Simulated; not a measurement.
The system is SnS.

```
CELL_PARAMETERS angstrom
1.85431 -2.65031 0.00000
1.85431 2.65031 0.00000
0.00000 0.00000 5.19418
ATOMIC_POSITIONS crystal
Sn 0.00000 0.00000 0.00000
S 0.50000 0.50000 0.50000
```

The cell was built by a generator and needn't be a form met in nature.

```yaml
Program: an electronic-structure code
Task: relaxation of cell and atoms
Functional: RPBE
Potentials_or_basis: built-in PAW
Cutoff: "420 eV (not typed: the program's choice for these potentials)"
k_mesh: 9 × 9 × 5
Occupations: fermi-dirac, width 0.05 eV
Spin: no spin polarisation
```

At the start: volume 25.53 Å³/atom.

Q: Where does the relaxation end?

A: It ends after 15 steps and the volume is 24.97 Å³/atom (-2.2 %); space group Cmmm (No. 65, to 0.05 Å).

Step by step:
| step | energy change (eV) | largest force (eV/Å) | volume (Å³) |
| --- | --- | --- | --- |
| 1 | 0.0000 | 0.0000 | 51.05 |
| 2 | -0.1420 | 0.0000 | 48.31 |
| 3 | -0.2826 | 0.0000 | 46.67 |
| 4 | -0.4971 | 0.0000 | 45.81 |
| 5 | -0.7211 | 0.0000 | 45.24 |
| 6 | -0.9033 | 0.0000 | 46.47 |
| 7 | -0.9655 | 0.0000 | 49.22 |
| 8 | -0.9696 | 0.0000 | 49.60 |
| 9 | -0.9698 | 0.0000 | 49.67 |
| 10 | -0.9698 | 0.0000 | 49.60 |
| 11 | -0.9699 | 0.0000 | 49.49 |
| 12 | -0.9740 | 0.0000 | 49.49 |
| 13 | -0.9743 | 0.0000 | 49.76 |
| 14 | -0.9743 | 0.0000 | 49.95 |
| 15 | -0.9744 | 0.0000 | 49.95 |

Final structure:
```yaml
crystal:
  lattice:
    - [2.10476, -3.10219, 0.00000]
    - [2.10476, 3.10219, 0.00000]
    - [0.00000, 0.00000, 3.82487]
  atoms:
    - { symbol: Sn, position: [0.00000, 0.00000, 0.00000] }
    - { symbol: S, position: [0.50000, 0.50000, 0.50000] }
```

Caveat: the plane-wave basis is chosen anew once the cell has moved, so the energies of steps on either side of that aren't comparable; the PAW data sets come from PBE, with cores solved anew for the run's functional, which leaves a small shift of forces and pressure.

Time and hardware: the RPBE cell relaxation behind this (2 atoms in its input) took 15 s of wall time on 2 threads of Intel Xeon 6975P-C (Granite Rapids), with a peak memory of 0.42 GiB. The command was `dft run input.yaml --threads 2 --pin off --max-ram 5632MiB --backend cpu --events-out ev --progress --plain --runs-dir out`. The host was shared, and the program was a development build.
